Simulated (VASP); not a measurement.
A run of VASP 6.6.1:

File INCAR:

```
SYSTEM = Ti3N4
ALGO = Normal
EDIFF = 1E-6
EDIFFG = -0.01
ENCUT = 600
GGA = PE
IBRION = 2
ISIF = 3
ISMEAR = 1
KPAR = 4
LASPH = .True.
LCHARG = .False.
LREAL = .False.
LWAVE = .False.
NELM = 100
NSW = 60
PREC = Accurate
SIGMA = 0.2
```

File KPOINTS:

```
k-points
0
Gamma
  10 10 10
  0 0 0
```

Contents of POSCAR:

```
Ti3N4
1.0
    4.2400000000      0.0000000000      0.0000000000
    0.0000000000      4.2400000000      0.0000000000
    0.0000000000      0.0000000000      4.2400000000
Ti N
3 4
Direct
    0.0000000000      0.5000000000      0.5000000000
    0.5000000000      0.0000000000      0.5000000000
    0.5000000000      0.5000000000      0.0000000000
    0.5000000000      0.5000000000      0.5000000000
    0.5000000000      0.0000000000      0.0000000000
    0.0000000000      0.5000000000      0.0000000000
    0.0000000000      0.0000000000      0.5000000000
```

Potentials or basis: VASP PAW PBE potentials, release 64 (Ti_sv, N).

Command:

```bash
$ cat potpaw_PBE.64/Ti_sv/POTCAR potpaw_PBE.64/N/POTCAR > POTCAR
$ mpirun -np 4 vasp_std > vasp.out
```

Hardware: 4 MPI ranks on AMD EPYC 7R13 Processor (Zen 3), on a shared host.

How long does it take, and how much memory?

It took 3.2 min on 4 MPI ranks on AMD EPYC 7R13 Processor (Zen 3), on a shared host, peak memory 0.28 GiB a rank. Counts: scf iterations 52, k points 56, ion steps 4.
